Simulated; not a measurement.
**YbPd2P2 (I4/mmm): equation of state**

One table from this session's results is given with a row withheld; the runs are named, their logs left out.

Program: an electronic-structure code. Level of theory: DFT PBE+U (U_eff = 6 eV on Yb 4f), scalar-relativistic, plane waves, PAW. These are calculated values, not measurements.

These runs use a low cutoff (300 eV) and a coarse mesh on purpose, to show what cheap settings give: their numbers aren't properties of the material.

## The structure to begin with

Symmetry: I4/mmm, No. 139, tetragonal system. Conventional cell: a = 4.172 Å, b = 4.172 Å, c = 9.752 Å, α = 90.00°, β = 90.00°, γ = 90.00°. Yb (site symmetry 4/mmm) has 8 P at 3.15 Å and 8 Pd at 3.21 Å as nearest neighbours. Around P (site symmetry 4mm) lie 1 P at 2.20 Å and 4 Pd at 2.48 Å and 4 Yb at 3.15 Å. Pd (site symmetry -4m2) is surrounded by 4 P at 2.48 Å.

Coordinates:

```xyz
5
Lattice="-2.0858 2.0858 4.8758 2.0858 -2.0858 4.8758 2.0858 2.0858 -4.8758" Properties=species:S:1:pos:R:3 pbc="T T T"
Yb    0.0000    0.0000    0.0000
P     0.0000    0.0000    3.7768
P     0.0000    0.0000    5.9749
Pd    0.0000    2.0858    2.4379
Pd    2.0858    0.0000    2.4379
```

This cell comes from an earlier session at PBE+U (U_eff = 6 eV on Yb 4f): 16.970 Å³/atom at 0.00 GPa, on a 6×6×6 mesh.

Volume factors to run: 0.980, 1.020, 0.960, 1.040.

The first run:

File input.yaml:

```yaml
crystal:
  lattice:
    - [-2.0718065525, 2.0718065525, 4.8430846292]
    - [2.0718065525, -2.0718065525, 4.8430846292]
    - [2.0718065525, 2.0718065525, -4.8430846292]
  atoms:
    - { symbol: Yb, position: [0.0, 0.0, 0.0] }
    - { symbol: P, position: [0.3872963326, 0.3872963326, 0.0] }
    - { symbol: P, position: [0.6127036674, 0.6127036674, 0.0] }
    - { symbol: Pd, position: [0.75, 0.25, 0.5] }
    - { symbol: Pd, position: [0.25, 0.75, 0.5] }
basis:
  ecutwfc: 300
  ecutrho_ratio: 4
kpoints:
  mp_grid: { grid: [6, 6, 6] }
hamiltonian:
  xc: pbe
  hubbard: { sites: [{ species: Yb, l: f, u_eff: 6.0 }] }
scf:
  occupations: { method: gaussian, width: 0.05 }
output:
  forces: true
  stress: true
  eigenvalues: true
  populations: true
relax:
  f_tol: 0.01
  max_steps: 40
  cell: { stress_tol: 0.1, fix: [volume] }
```

On the command line:

```bash
$ dft run input.yaml --threads 1 --pin off --max-ram 2560MiB --backend cpu --events-out ev --progress --plain --runs-dir out
```

Among the steps run: Volume × 0.980; Scaling the volume by 1.020; At 0.960 of the relaxed volume; Volume × 1.040.

One table of the session follows, with a row left open; its other results are not shown here.

It belongs to the step «Energy and pressure against volume». 

| volume (Å³/atom) | energy (meV/atom) | pressure (GPa) |
| --- | --- | --- |
| 16.291 | 10.07 | 5.10 |
| 16.631 | ? | ? |
| 16.970 | 0.00 | 0.00 |
| 17.310 | 3.05 | -2.16 |
| 17.649 | 9.11 | -4.10 |

Estimate the missing values for volume (Å³/atom) = 16.631.

Worked estimate for «energy (meV/atom)». A straight line through the neighbours (16.291, 10.07) and (16.970, 0.00) gives 10.07 + (0.00 − 10.07) × (16.631 − 16.291) / (16.970 − 16.291) = 5.03; a parabola fitted to 3 rows on both sides gives 2.34.

**Answer.** energy (meV/atom): 3.53; pressure (GPa): 2.45. In «energy (meV/atom)» the line misses by +1.50 and the parabola by -1.19.

Limits of these values: Warnings in the runs' records: filled band counts differ across k points, cutoff below recommended.

Time and hardware: 5 of the runs behind this (inputs of 5 atoms) needed 59 to 93 s of wall time each (median 65 s), on one thread of Intel Xeon Platinum 8259CL (Skylake/Cascade Lake). The hosts were shared, and the program was a development build.
